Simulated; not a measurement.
Recipe of this trial structure of LiYFeC₆N₆: cyanide-bridged rock-salt net of two metals, 1 guest cations a cell (F-43m, No. 216). Its size is a rough estimate.

```xyz
15
Lattice="0.0000 5.3060 5.3060 5.3060 0.0000 5.3060 5.3060 5.3060 0.0000" Properties=species:S:1:pos:R:3 pbc="T T T"
Li    7.9590    7.9590    7.9590
Y     0.0000    0.0000    0.0000
Fe    5.3060    5.3060    5.3060
C     2.1060    5.3060    5.3060
C     5.3060    5.3060    2.1060
C     5.3060    8.5060    5.3060
C     8.5060    5.3060    5.3060
C     5.3060    5.3060    8.5060
C     5.3060    2.1060    5.3060
N     3.2760    5.3060    5.3060
N     5.3060    5.3060    3.2760
N     5.3060    7.3360    5.3060
N     7.3360    5.3060    5.3060
N     5.3060    5.3060    7.3360
N     5.3060    3.2760    5.3060
```

All numbers below come from an electronic-structure code, DFT PBE, scalar-relativistic, plane waves, PAW. Cutoff 420 eV, Gaussian smearing, Γ-centred meshes. Cell and atoms relax first on a coarse mesh and then on a finer one. In between, the cell is made exact in the group found at 0.06 Å. In metals the finer mesh still leaves noise of several meV/atom or more. The steps can't lower the symmetry of their start. Collinear spin, starting moments Fe 4.0 μB.

A guess keeps its type if space group and coordination stay and the shape of the cell changes little (axis ratios within about 15 %, angles within 6°); the volume may change.

Task: Will the relaxed cell still be of the starting type?

Result: It keeps its type. The symmetry stays F-43m (No. 216). The volume per atom grows by 28.5 %, from 19.9 to 25.6 Å³. The shortest distance stays 1.17 Å (C–N). Counting neighbours within 15 % of an atom's shortest distance, the start has C 1, Fe 6, Li 24, N 1, Y 6 and the end C 1, Fe 6, Li 24, N 1, Y 6.

Energies over the elements count from the elements' standard structures at the same level (N₂ as a molecule), with no fitted energy shifts.

Task: At what energy does it end?

Result: +0.23 eV/atom. It can't be a ground state, since the elements alone are lower.

The last run used collinear spin, a 6×6×6 mesh for its 15-atom cell and Gaussian smearing of 0.10 eV. In such compounds of Fe a zero gap at this level may well be an artefact, since no Hubbard U is applied. The reference form of C is held partly by dispersion forces, which this level lacks. Another magnetic order may lie lower. A structure relaxed within its symmetry needn't be a true minimum.

Wall time of the runs with 15 atoms in the input, where recorded: PBE single point, 22 s; PBE cell relaxation (2 runs), 2.3 to 3.9 min each. They ran on one thread of AMD EPYC 9R14 (Zen 4). Launch command: `dft run input.yaml --threads 1 --pin off --max-ram 2560MiB --backend cpu --events-out ev --progress --plain --runs-dir out`. The times give a sense of scale, and aren't a controlled comparison. The hosts were shared, so the times are rough. The program was a development build.
